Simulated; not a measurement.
All numbers below come from DFT PBE, scalar-relativistic, plane waves, PAW. All cells share a 420 eV cutoff and Γ-centred k meshes spaced at most about 0.3 Å⁻¹ (about 0.25 or finer for metals, 2π included). No spin polarisation.

All energies are static (0 K, no zero-point motion).

Question: Which of these relaxed structures of Mg₂BeS₅ is the lowest in energy?
A.

Space group Fmm2 (No. 42). a = 4.995 Å, b = 22.186 Å, c = 5.063 Å, α = 90.00°, β = 90.00°, γ = 90.00°
```csv
atom,site,symmetry,x,y,z
Mg,8c,m..,0.0000,0.1134,0.8965
Be,4a,mm2,0.5000,0.0000,0.9715
S,4a,mm2,0.5000,0.0000,0.3787
S,8c,m..,0.0000,0.4001,0.8949
S,8b,..2,0.2500,0.2500,0.3925
```

B.

Space group P3m1 (No. 156). a = 3.817 Å, b = 3.817 Å, c = 12.484 Å, α = 90.00°, β = 90.00°, γ = 120.00°
```csv
atom,site,symmetry,x,y,z
Mg,1a,3m.,0.0000,0.0000,0.1503
Mg,1b,3m.,0.3333,0.6667,0.5169
Be,1a,3m.,0.0000,0.0000,0.9300
S,1a,3m.,0.0000,0.0000,0.6150
S,1a,3m.,0.0000,0.0000,0.7774
S,1b,3m.,0.3333,0.6667,0.0033
S,1c,3m.,0.6667,0.3333,0.2406
S,1c,3m.,0.6667,0.3333,0.4115
```

C.

Space group Cmcm (No. 63). a = 4.876 Å, b = 14.962 Å, c = 11.725 Å, α = 90.00°, β = 90.00°, γ = 90.00°
| atom | site | symmetry | x | y | z |
| --- | --- | --- | --- | --- | --- |
| Mg | 8f | m.. | 0.5000 | 0.2746 | 0.5948 |
| Be | 4c | m2m | 0.0000 | 0.2353 | 0.7500 |
| S | 8f | m.. | 0.5000 | 0.4415 | 0.6674 |
| S | 8f | m.. | 0.0000 | 0.3037 | 0.9025 |
| S | 4c | m2m | 0.5000 | 0.1711 | 0.7500 |

D.

Space group I4/mmm (No. 139). a = 4.909 Å, b = 4.909 Å, c = 11.288 Å, α = 90.00°, β = 90.00°, γ = 90.00°
| atom | site | symmetry | x | y | z |
| --- | --- | --- | --- | --- | --- |
| Mg | 4d | -4m2 | 0.0000 | 0.5000 | 0.2500 |
| Be | 2b | 4/mmm | 0.5000 | 0.5000 | 0.0000 |
| S | 4e | 4mm | 0.5000 | 0.5000 | 0.1960 |
| S | 4c | mmm. | 0.0000 | 0.5000 | 0.0000 |
| S | 2a | 4/mmm | 0.0000 | 0.0000 | 0.0000 |

Answer: D. The next of these, A, lies 43 meV/atom higher. Counting S atoms around Be and Mg (those within 1.25 times the shortest such distance or 1.15 times the sum of covalent radii, 1.27 where that leaves under three; a plus sign parts nearer from farther groups; a slash parts the counts of unlike sites): D has Mg 4+2, Be 2+4; A has Mg 5, Be 1+2+2; C has Mg 5, Be 2; B has Mg 3+3/6, Be 1+3. C holds S–S pairs (shortest 1.94 Å); B holds S–S pairs (shortest 2.03 Å) (bonds between like non-metal atoms; other contacts aren't counted). All come from invented guesses. The lowest form computed isn't among them: it has space group P1 (No. 1), 18.6 Å³/atom and lies 69 meV/atom below the best shown.

For metals, differences of a few meV/atom aren't resolved. Weakly bound directions are ill-defined at this level, which has no dispersion term (Fmm2, Cmcm), and this can change margins and order among such cells. Cells relaxed within their symmetry can be saddle points. Some structure types and database cells were kept out of the candidates from the start, so a known form may be missing.
